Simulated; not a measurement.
# LaSe: the cost of one run

Method: DFT PBE, scalar-relativistic, plane waves, PAW, and further levels as typed in the inputs.

**1. The starting structure**

Symmetry: Fm-3m, No. 225, cubic system. The conventional cell has a = 5.809 Å, b = 5.809 Å, c = 5.809 Å, α = 90.00°, β = 90.00°, γ = 90.00°. Around La (site symmetry m-3m) lie 6 Se at 2.90 Å. Se (site symmetry m-3m) is surrounded by 6 La at 2.90 Å.

As a file:

```cif
data_structure
_symmetry_space_group_name_H-M 'Fm-3m'
_symmetry_Int_Tables_number 225
_cell_length_a 5.8088
_cell_length_b 5.8088
_cell_length_c 5.8088
_cell_angle_alpha 90.000
_cell_angle_beta 90.000
_cell_angle_gamma 90.000
_cell_volume 196.00
loop_
_atom_site_label
_atom_site_type_symbol
_atom_site_symmetry_multiplicity
_atom_site_Wyckoff_symbol
_atom_site_fract_x
_atom_site_fract_y
_atom_site_fract_z
_atom_site_occupancy
La1 La 4 a 0.00000 0.00000 0.00000 1
Se1 Se 4 b 0.50000 0.00000 0.00000 1
```

**2. Relaxing cell and atoms: LaSe, no spin, 14.5 GPa**

File input.yaml:

```yaml
crystal:
  lattice:
    - [0.0, 2.9043928668, 2.9043928668]
    - [2.9043928668, 0.0, 2.9043928668]
    - [2.9043928668, 2.9043928668, 0.0]
  atoms:
    - { symbol: La, position: [0.0, 0.0, 0.0] }
    - { symbol: Se, position: [0.5, 0.5, 0.5] }
scf:
  occupations: { method: gaussian, width: 0.05 }
output:
  forces: true
  stress: true
  eigenvalues: true
  write_density: true
  write_potential: true
  elf: true
  volumetric_format: npy
hamiltonian:
  xc: pbe
relax:
  f_tol: 0.005
  max_steps: 60
  cell: { stress_tol: 0.03, p_target: 14.5 }
kpoints:
  mp_grid: { grid: [12, 12, 12] }
```

Started as:

```console
> dft run input.yaml --threads 4 --pin off --max-ram 8192MiB --backend cpu --events-out ev --progress --plain --runs-dir out
```

What time and memory should one allow on 4 threads of Intel Xeon 6975P-C (Granite Rapids), shared host?

About 3.6 s, with a peak of 0.46 GiB.
